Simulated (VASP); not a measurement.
Runs of VASP 6.6.1 on Ni5C2. The cell holds a slab with vacuum, 7 atoms: a = 2.492 Å, b = 2.492 Å, c = 23.086 Å, α = 90.00°, β = 90.00°, γ = 120.00°. The cell was built by a generator and needn't be a form met in nature.

```tsv
level	gap on the mesh (eV)	moment (μB)	largest force (eV/Å)
optB86b-vdW	none	(b)	1.10
vdW-DF	none	2.75	1.22
vdW-DF2	none	2.62	1.39
rev-vdW-DF2	none	2.78	(a)
optB88-vdW	none	2.71	1.17
```

Alike in all rows: task single point; potentials or basis VASP PAW PBE potentials, release 64 (Ni, C); spin collinear, ferromagnetic start; cell as given; k mesh 12 × 12 × 1; cutoff (eV) 520; smearing fermi-dirac 0.05 eV.

Problem. Fill in the values left out.

Solution. (a) 1.09; (b) 2.80.

Caveats: the PAW data sets were made with another functional, which shifts forces and pressure a little.

A gap of «none» marks a metal or a gap under the smearing width.

Run times: 5 timed runs behind this (inputs of 7 atoms) took 12 to 20 min of wall time each (median 16 min), on one MPI rank of Intel Xeon Platinum 8488C (Sapphire Rapids). The hosts were shared, so the times are rough.
